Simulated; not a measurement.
Computed with an electronic-structure code, DFT PBE, scalar-relativistic, plane waves, PAW. All cells share a 420 eV cutoff and Γ-centred k meshes spaced at most about 0.3 Å⁻¹ (about 0.25 or finer for metals, 2π included). No spin polarisation.

Temperature and zero-point effects are left out.

Two relaxed structures of SiF:

1.

```yaml
crystal:
  lattice:
    - [5.04355, 0.00000, 0.00000]
    - [0.00000, 5.04355, 0.00000]
    - [0.00000, 0.00000, 5.04355]
  atoms:
    - { symbol: Si, position: [0.90474, 0.90474, 0.90474] }
    - { symbol: Si, position: [0.59526, 0.09526, 0.40474] }
    - { symbol: Si, position: [0.40474, 0.59526, 0.09526] }
    - { symbol: Si, position: [0.09526, 0.40474, 0.59526] }
    - { symbol: F, position: [0.09651, 0.09651, 0.09651] }
    - { symbol: F, position: [0.40349, 0.90349, 0.59651] }
    - { symbol: F, position: [0.59651, 0.40349, 0.90349] }
    - { symbol: F, position: [0.90349, 0.59651, 0.40349] }
```

2.

```yaml
crystal:
  lattice:
    - [2.70242, 0.00000, 0.00000]
    - [-1.35121, 2.34036, 0.00000]
    - [0.00000, 0.00000, 3.87266]
  atoms:
    - { symbol: Si, position: [0.66667, 0.33333, 0.00000] }
    - { symbol: F, position: [0.00000, 0.00000, 0.50000] }
```

Question: Which would you expect to be lower, and how large is the difference?

Answer: Cell 1 is lower, by 265 meV/atom. Cell 1 has space group P2_13 (No. 198), 16.0 Å³/atom and no gap on its mesh; cell 2 has space group P-6m2 (No. 187), 12.2 Å³/atom and no gap. Counting F atoms around Si (those within 1.25 times the shortest such distance or 1.15 times the sum of covalent radii; the shortest distance is added where it is long for a bond), cell 1 has Si 1 and cell 2 has Si 6 from 2.5 Å. Both come from invented guesses. The lowest form computed isn't among them: it has space group Pmma (No. 51), 17.2 Å³/atom and lies 173 meV/atom below the best shown.

Weakly bound directions are ill-defined at this level, which has no dispersion term (P2_13), and this can change margins and order among such cells. In P-6m2 an odd number of electrons in the primitive cell allows no gap without spin; a larger cell or a magnetic state could open one. Cells relaxed within their symmetry can be saddle points. Some candidate types were left out of the draw beforehand, so a known form may be missing.
